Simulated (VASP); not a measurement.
# SOF₂: screened Coulomb integrals of an active space by constrained RPA

SOF₂, molecule in box, 4 atoms in the cell.

| Functional | Screened Coulomb integral, mean over all pairs of target states (eV) | Bare Coulomb integral, mean over all pairs (eV) | Screened exchange between different states, mean (eV) | Bare exchange between different states, mean (eV) |
|---|---|---|---|---|
| LDA | 8.56 | 11.06 | 0.56 | 0.94 |
| PBE | 8.53 | 11.02 | 0.54 | 0.91 |
| r2SCAN | 8.78 | 11.12 | 0.56 | 0.92 |
| PBE0 | 8.83 | 10.88 | 0.57 | 0.89 |
| HSE06 | 8.73 | 10.90 | 0.56 | 0.90 |

Limits: the cutoff lies under the usual one of these potentials, so the numbers hold a basis-set error; the molecule sits in a small periodic box, whose images bear on all the integrals, and no larger one was tried.

## Input of the first row

INCAR.step1:
```
SYSTEM = SOF2
ALGO     = Normal         ! electronic algorithm
EDIFF    = 1E-7           ! SCF threshold, eV
ENCUT    = 420            ! plane-wave cutoff, eV
GGA      = CA             ! functional
ISMEAR   = -1             ! smearing method
LASPH    = .True.         ! aspherical terms in the spheres
LCHARG   = .False.        ! write CHGCAR
LWAVE    = .True.         ! write WAVECAR
NELM     = 150            ! most SCF steps
PREC     = Accurate       ! precision mode
SIGMA    = 0.02           ! smearing width, eV
```

INCAR.step2, as INCAR.step1 but for:
```
- ALGO = Normal
- NELM = 150
+ ALGO = Exact
+ LOPTICS = .True.
+ NBANDS = 133
+ NELM = 1
```

INCAR.step3:
```
SYSTEM = SOF2
ALGO     = CRPA           ! electronic algorithm
ENCUT    = 420            ! plane-wave cutoff, eV
ENCUTGW  = 90             ! cutoff of the response function
GGA      = CA             ! functional
ISMEAR   = -1             ! smearing method
LASPH    = .True.         ! aspherical terms in the spheres
LCHARG   = .False.        ! write CHGCAR
LOCALIZED_BASIS= BLOCH        
LWAVE    = .False.        ! write WAVECAR
NBANDS   = 136            ! bands
NCRPA_BANDS= 13 14        
NTARGET_STATES= 13 14        
PREC     = Accurate       ! precision mode
PRECFOCK = Fast         
SIGMA    = 0.02           ! smearing width, eV
```

KPOINTS:
```
k-points
0
Gamma
  1 1 1
```

POSCAR:
```
SOF2
1.0
    7.0600000000      0.0000000000      0.0000000000
    0.0000000000      6.2500000000      0.0000000000
    0.0000000000      0.0000000000      7.2800000000
O S F
1 1 2
Direct
    0.6456657200      0.4818880000      0.3433447800
    0.4921671400      0.4030400000      0.4494024800
    0.3543342800      0.5999040100      0.4832074200
    0.5622238100      0.4000959900      0.6566552200
```

Commands (each step's output is kept before the next begins):
```
cat potpaw_LDA.64/O_GW/POTCAR potpaw_LDA.64/S_GW/POTCAR potpaw_LDA.64/F_GW/POTCAR > POTCAR
cp INCAR.step1 INCAR
mpirun -np 4 vasp_std > vasp.out
cp INCAR.step2 INCAR
mpirun -np 4 vasp_std > vasp.out
cp INCAR.step3 INCAR
mpirun -np 4 vasp_std > vasp.out
```

Changes of the last row against the first:
```
(all steps)
- GGA = CA
+ GGA = PE
+ LHFCALC = True
+ HFSCREEN = 0.2
- cat potpaw_LDA.64/O_GW/POTCAR potpaw_LDA.64/S_GW/POTCAR potpaw_LDA.64/F_GW/POTCAR > POTCAR
+ cat potpaw_PBE.64/O_GW/POTCAR potpaw_PBE.64/S_GW/POTCAR potpaw_PBE.64/F_GW/POTCAR > POTCAR
```

VASP 6.6.1 took 206 s on 4 cores (Intel Xeon 6975P-C (Granite Rapids)), a shared host.
